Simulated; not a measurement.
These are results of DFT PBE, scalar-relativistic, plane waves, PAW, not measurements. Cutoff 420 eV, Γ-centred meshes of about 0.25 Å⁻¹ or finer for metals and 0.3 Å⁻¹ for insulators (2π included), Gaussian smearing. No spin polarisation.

These relaxed cells of TiMo all derive from the bcc lattice, more or less distorted, and differ in how Ti and Mo are arranged on its sites.

Cell 1.

```
CELL_PARAMETERS angstrom
3.16501 0.00000 0.00000
0.00000 3.16501 0.00000
0.00000 0.00000 3.16501
ATOMIC_POSITIONS crystal
Ti 0.00000 0.00000 0.00000
Mo 0.50000 0.50000 0.50000
```

Cell 2.

```
CELL_PARAMETERS angstrom
1.57465 -2.28556 0.00000
1.57465 2.28556 0.00000
0.00000 0.00000 18.22413
ATOMIC_POSITIONS crystal
Ti 0.75000 0.25000 0.93563
Ti 0.25000 0.75000 0.06437
Ti 0.75000 0.25000 0.19810
Ti 0.25000 0.75000 0.80190
Mo 0.25000 0.75000 0.31912
Mo 0.75000 0.25000 0.43954
Mo 0.25000 0.75000 0.56046
Mo 0.75000 0.25000 0.68088
```

Cell 3.

```
CELL_PARAMETERS angstrom
1.58889 -2.33583 0.00000
1.58889 2.33583 0.00000
0.00000 0.00000 4.29979
ATOMIC_POSITIONS crystal
Ti 0.50000 0.50000 0.50000
Mo 0.00000 0.00000 0.00000
```

Cell 4.

```
CELL_PARAMETERS angstrom
0.00000 3.17584 3.17584
3.17584 0.00000 3.17584
3.17584 3.17584 0.00000
ATOMIC_POSITIONS crystal
Ti 0.00000 0.00000 0.00000
Ti 0.25000 0.25000 0.25000
Mo 0.50000 0.50000 0.50000
Mo 0.75000 0.75000 0.75000
```

Q: Rank the orderings by energy per atom.

A: Cell 3 (Cmmm) is lowest; cell 4 (Fd-3m) lies 13 meV/atom higher, cell 1 (Pm-3m) lies 47 meV/atom higher and cell 2 (Cmme) lies 98 meV/atom higher. Cell 3, 16.0 Å³/atom, no gap on its mesh: around Ti lie 4 Mo at 2.67 Å, 4 Ti at 2.83 Å, 4 Mo at 3.17 Å and 2 Ti at 3.18 Å; around Mo lie 4 Ti at 2.67 Å, 4 Mo at 2.83 Å, 4 Ti at 3.17 Å and 2 Mo at 3.18 Å. Cell 4, 16.0 Å³/atom, no gap on its mesh: Ti has 4 Mo at 2.75 Å, 4 Ti at 2.75 Å and 6 Mo at 3.18 Å; Mo is surrounded by 4 Mo at 2.75 Å, 4 Ti at 2.75 Å and 6 Ti at 3.18 Å. Cell 1, 15.9 Å³/atom, no gap on its mesh: Ti is surrounded by 8 Mo at 2.74 Å and 6 Ti at 3.17 Å; Mo has 8 Ti at 2.74 Å and 6 Mo at 3.17 Å. Cell 2, 16.4 Å³/atom, no gap on its mesh: Ti on its first site is surrounded by 8 Ti at 2.78–2.90 Å and 6 Ti at 3.15–3.34 Å; around Ti on its second site lie 2 Mo at 2.71 Å, 6 Ti at 2.78–2.90 Å, 2 Ti at 3.15 Å, 2 Mo at 3.18 Å and 2 Ti at 3.34 Å; Mo on its first site is surrounded by 6 Mo at 2.70–2.78 Å, 2 Ti at 2.71 Å, 4 Mo at 3.15–3.17 Å and 2 Ti at 3.18 Å; around Mo on its second site lie 8 Mo at 2.70–2.78 Å and 6 Mo at 3.15–3.17 Å.

For metals, differences of a few meV/atom aren't resolved. Trial moments fell under 0.15 μB along the way in Pm-3m, Cmme and Fd-3m; another start might hold them. With atoms moved at random, cell 3 came back. Cell 1, cell 2 and cell 4 had no clear such test and can be saddle points. Other orderings may lie lower. Some candidate types were left out of the draw beforehand, so a known form may be missing.

Wall time of the runs, where recorded: PBE single point (3 runs, 2 to 8 atoms), 3.8 to 38 s each on one thread; PBE cell relaxation (4 runs, 2 to 8 atoms), 18 s to 5.1 min each on one thread; PBE phonon run, 33 min on 3 threads. They ran on Arm Neoverse V1. Launch command of the longest: `dft run input.yaml --threads 3 --pin off --max-ram 7680MiB --backend cpu --events-out ev --progress --plain --runs-dir out`. The times give a sense of scale, and aren't a controlled comparison. The hosts were shared with other jobs. The program was a development build.
